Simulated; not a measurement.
All numbers below come from DFT PBE, scalar-relativistic, plane waves, PAW. All cells share a 420 eV cutoff and Γ-centred k meshes spaced at most about 0.3 Å⁻¹ (about 0.25 or finer for metals, 2π included). No spin polarisation.

All energies are static (0 K, no zero-point motion).

Compare these two cells of Al₄NF, each relaxed at this level.

1.

Space group P-6m2 (No. 187). a = 6.416 Å, b = 6.416 Å, c = 2.856 Å, α = 90.00°, β = 90.00°, γ = 120.00°
```
atom  site  symmetry       x       y       z
  Al    1c      -6m2  0.3333  0.6667  0.0000
  Al    3k       mm2  0.7160  0.8580  0.5000
   N    1a      -6m2  0.0000  0.0000  0.0000
   F    1e      -6m2  0.6667  0.3333  0.0000
```

2.

Space group Cmmm (No. 65). a = 5.260 Å, b = 6.745 Å, c = 5.117 Å, α = 90.00°, β = 90.00°, γ = 90.00°
| atom | site | symmetry | x | y | z |
| --- | --- | --- | --- | --- | --- |
| Al | 4i | m2m | 0.5000 | 0.2649 | 0.0000 |
| Al | 4f | ..2/m | 0.2500 | 0.2500 | 0.5000 |
| N | 2d | mmm | 0.0000 | 0.0000 | 0.5000 |
| F | 2b | mmm | 0.5000 | 0.0000 | 0.0000 |

Question: Which would you expect to be lower, and how large is the difference?

Answer: Cell 2 is lower, by 250 meV/atom. Cell 1 has space group P-6m2 (No. 187), 17.0 Å³/atom and no gap on its mesh; cell 2 has space group Cmmm (No. 65), 15.1 Å³/atom and no gap. Counting F or N atoms around Al (for each partner element, those within 1.25 times its shortest distance or 1.15 times the sum of covalent radii, where it is the nearest in units of that sum or under 1.3; the shortest distance is added where it exceeds 1.18 times the sum of covalent radii; a slash parts the counts of unlike sites), cell 1 has Al 2/3 from 3.7 Å and cell 2 has Al 1/2. The denser one is the lower, and pressure would at first widen the difference. Both come from invented guesses. The lowest form computed isn't among them: it has space group P-43m (No. 215), 15.1 Å³/atom and lies 102 meV/atom below the best shown.

Cells relaxed within their symmetry can be saddle points. Some candidate types were left out of the draw beforehand, so a known form may be missing.
